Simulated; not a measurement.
Elements on the sites of an ideal caesium chloride lattice, at a guessed lattice constant:

```
CELL_PARAMETERS angstrom
0.00000 -5.81969 0.00000
5.81969 0.00000 2.90985
-2.90985 0.00000 5.81969
ATOMIC_POSITIONS crystal
Al 0.25000 0.30000 0.10000
Al 0.25000 0.50000 0.50000
Al 0.25000 0.70000 0.90000
Al 0.75000 0.30000 0.10000
Al 0.75000 0.50000 0.50000
Al 0.75000 0.70000 0.90000
Al 0.25000 0.90000 0.30000
Al 0.25000 0.10000 0.70000
Al 0.75000 0.90000 0.30000
Al 0.75000 0.10000 0.70000
Co 0.50000 0.00000 0.00000
Co 0.50000 0.40000 0.80000
Co 0.00000 0.20000 0.40000
Co 0.00000 0.60000 0.20000
Co 0.00000 0.80000 0.60000
Au 0.50000 0.20000 0.40000
Au 0.00000 0.00000 0.00000
Au 0.00000 0.40000 0.80000
Au 0.50000 0.60000 0.20000
Au 0.50000 0.80000 0.60000
```

Cell and atoms were relaxed without symmetry on coarser meshes and computed once more. All numbers below come from DFT PBE, scalar-relativistic, plane waves, PAW.

Cutoff 420 eV; k points 6×5×5 on the computed 20-atom cell (Γ-centred); Gaussian smearing, width 0.10 eV; collinear spin from starting moments 0 0 0 0 0 0 0 0 0 0 0.56 0.56 0.29 0.6 0.6 0 0 0 0 0 μB.

The relaxation ran on 2×2×2 (shifted) k points with a smearing of 0.1 eV, from sites shaken by 0.02 Å.

Question: What does the relaxation give?

Answer: A volume of 14.10 Å³/atom and no gap on the mesh. It lies 0.35 eV/atom below the elements' standard states (static lattices, no corrections for gases). The atoms leave their sites by 0.10 Å (root mean square) and 0.17 Å at most, and the cell stretches by up to 3.7 % at fixed volume. One magnetic start was tried.

```
CELL_PARAMETERS angstrom
0.00018 -5.86534 0.00002
6.22288 -0.00019 3.03399
-3.16819 0.00007 6.18149
ATOMIC_POSITIONS crystal
Al 0.25109 0.30129 0.09652
Al 0.23170 0.50004 0.49011
Al 0.24948 0.69940 0.90001
Al 0.74919 0.30128 0.09652
Al 0.76864 0.50003 0.49006
Al 0.75085 0.69947 0.90006
Al 0.23168 0.89886 0.31003
Al 0.25113 0.09761 0.70358
Al 0.76863 0.89885 0.30999
Al 0.74920 0.09762 0.70358
Co 0.50019 0.01627 0.00963
Co 0.50012 0.38263 0.79050
Co 0.00015 0.19944 0.40004
Co 0.00016 0.58208 0.20765
Co 0.00017 0.81682 0.59244
Au 0.50015 0.19945 0.40004
Au 0.00021 0.98612 0.00346
Au 0.00010 0.41276 0.79663
Au 0.50015 0.61999 0.18587
Au 0.50019 0.77891 0.61421
```

The final mesh leaves forces up to 0.12 eV/Å and stresses up to 0.9 GPa: the relaxation ran on a coarser mesh, so the cell's shape, its bonds and its energy belong partly to that mesh.

Spin-orbit coupling is left out, which matters for the bands of heavy elements.

Cost: 2 runs of about 54 core-minutes in all (earlier runs that led there not counted), on Intel Xeon Platinum 8259CL (Skylake/Cascade Lake) (shared hosts).